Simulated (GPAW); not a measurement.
Runs of GPAW 26.7.0 on CuO. It takes space group P6_3mc (No. 186, hexagonal). The conventional cell has a = 3.288 Å, b = 3.288 Å, c = 5.385 Å, α = 90.00°, β = 90.00°, γ = 120.00°. Cu (site symmetry 3m) has 4 O at 2.01 to 2.02 Å as nearest neighbours. O (site symmetry 3m) is surrounded by 4 Cu at 2.01 to 2.02 Å. Measurements of this composition are mostly on another form, of space group No. 15.

```tsv
level	U	gap on the mesh (eV)	pressure (GPa)	largest force (eV/Å)
PBE+U	Cu d U = 6 eV	none	-7.4	0.02
PBE+U	Cu d U = 1 eV	none	-8.0	0.07
PBE+U	Cu d U = 2 eV	none	-7.9	0.06
PBE+U	Cu d U = 3 eV	none	(c)	0.05
PBE	-	none	-8.0	0.08
PBE+U	Cu d U = 5 eV	none	(b)	0.03
PBE+U	Cu d U = 8 eV	none	(d)	-
PBE+U	Cu d U = 4 eV	none	-7.7	(a)
```

Alike in all rows: task single point; potentials or basis GPAW PAW data sets (gpaw-data 1.2.1), pw; no spin polarisation; cell as given; k mesh 9 × 9 × 5; cutoff (eV) 800; smearing fermi-dirac 0.05 eV.

Estimate the missing entries.

(a) 0.04; (b) -7.6; (c) -7.8; (d) -7.0.

Caveats: with this Cu data set, volumes or pressures lay over 1.5 % or 2 GPa off other programs in two to four cells of ten; the run has no spin polarisation; U without spin polarisation on a metal has little footing (some runs); semilocal functionals often make such compounds metallic where correlation or magnetic order opens a gap, which also shifts bond lengths (some runs).

A gap of «none» marks a metal or a gap under the smearing width.

Wall time of the runs with 4 atoms in the input: PBE+U single point (7 runs), 1.9 to 2.5 min each; PBE single point, 2 min. They ran on one thread of Intel Xeon Platinum 8259CL (Skylake/Cascade Lake). The times give a sense of scale, and aren't a controlled comparison. The hosts were shared with other jobs, which can slow a run.
